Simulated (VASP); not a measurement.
Input of a VASP 6.6.1 run:

INCAR

```
ALGO = Normal ; EDIFF = 1E-6
ENCUT = 520 ; GGA = PE
ISIF = 2 ; ISMEAR = -1
LASPH = T ; LCHARG = F
LREAL = F ; LWAVE = F
NBANDS = 14 ; NELM = 60
PREC = Accurate ; SIGMA = 0.02
```

File KPOINTS:

```
k-points
0
Gamma
  10 10 10
```

POSCAR

```
TlH
1.0
    0.0000000000      2.6611619379      2.6611619379
    2.6611619379      0.0000000000      2.6611619379
    2.6611619379      2.6611619379      0.0000000000
Tl H
1 1
Direct
    0.0000000000      0.0000000000      0.0000000000
    0.5000000000      0.5000000000      0.5000000000
```

Potentials or basis: VASP PAW PBE potentials, release 64 (Tl_d, H).

The run is started by

```console
$ cat potpaw_PBE.64/Tl_d/POTCAR potpaw_PBE.64/H/POTCAR > POTCAR
$ mpirun -np 1 vasp_std > vasp.out
```

**Question.** Predict the pressure.

**Answer.** -0.1 GPa.

**Question.** Estimate the band gap on the k mesh.

**Answer.** None (metal or under the smearing width).

Spin-orbit coupling is left out, which matters for the levels of Tl.

Timing: the PBE single point behind this (2 atoms in its input) needed 16 s on one MPI rank of Intel Xeon Platinum 8375C (Ice Lake). The host was shared with other jobs.
